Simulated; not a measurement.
Here is an unrelaxed guess for EuSiF.

```
Eu Si F
1.0
     4.11795    0.00000    0.00000
    -2.05897    3.56625    0.00000
     0.00000    0.00000    4.10956
Eu Si F
1 1 1
Direct
  0.66667 0.33333 0.00000
  0.00000 0.00000 0.50000
  0.33333 0.66667 0.50000
```

All numbers below come from DFT PBE, scalar-relativistic, plane waves, PAW. Settings: cutoff 420 eV, Γ-centred mesh 6×6×4 on the computed 3-atom cell, Gaussian smearing of 0.10 eV; collinear spin from starting moments 7.0 0.0 0.0 μB.

The zero of energy is the elements' standard structures at the same level (F₂ as a molecule); no fitted shifts are applied.

Task: How far from equilibrium is it?

Result: The pressure is 1.9 GPa (the mean over three directions, positive in compression), the largest force is 0.00 eV/Å (symmetry fixes the atoms), and the energy is −0.87 eV/atom against the elements. The shortest distance is 2.38 Å.

Task: How much does it gain on relaxing, and where does it end?

Result: Relaxing gains under 0.1 eV/atom (the start's value is from the coarse mesh, so the gain is rough) in 11 ionic steps and ends at −0.90 eV/atom on the finer mesh. The symmetry stays P-6m2 (No. 187). The volume per atom shrinks by 0.6 %, from 20.1 to 20.0 Å³. The shortest distance goes from 2.38 Å (Si–F) to 2.59 Å (Si–F). The ratio c/a of the conventional cell changes by a factor of 0.77. Conventional cell: a = 4.479 Å, c = 3.454 Å. Eu has 6 F at 3.11 Å, 6 Si at 3.11 Å and 2 Eu at 3.45 Å; Si is surrounded by 3 F at 2.59 Å and 6 Eu at 3.11 Å; F has 3 Si at 2.59 Å and 6 Eu at 3.11 Å.

The last run used collinear spin, a 12×12×12 mesh for its 3-atom cell and Gaussian smearing of 0.10 eV. The 4f shell of Eu is treated without a Hubbard U, which places its levels poorly. Another magnetic order may lie lower. The relaxation can't lower the symmetry of the start. A structure relaxed within its symmetry needn't be a true minimum. Another cell of EuSiF relaxed alike, in P6_3mc, lies 0.30 eV/atom lower, so this cell isn't the stable form at this level.

Wall times, where recorded: PBE single point (3 atoms), 5.4 s; PBE cell relaxation (2 runs, 3 to 6 atoms), 4.9 min each. They ran on one thread of Intel Xeon 6975P-C (Granite Rapids). Launch command: `dft run input.yaml --threads 1 --pin off --max-ram 2560MiB --backend cpu --events-out ev --progress --plain --runs-dir out`. Each time covers all that its run computed. The hosts were shared, and the program was a development build.
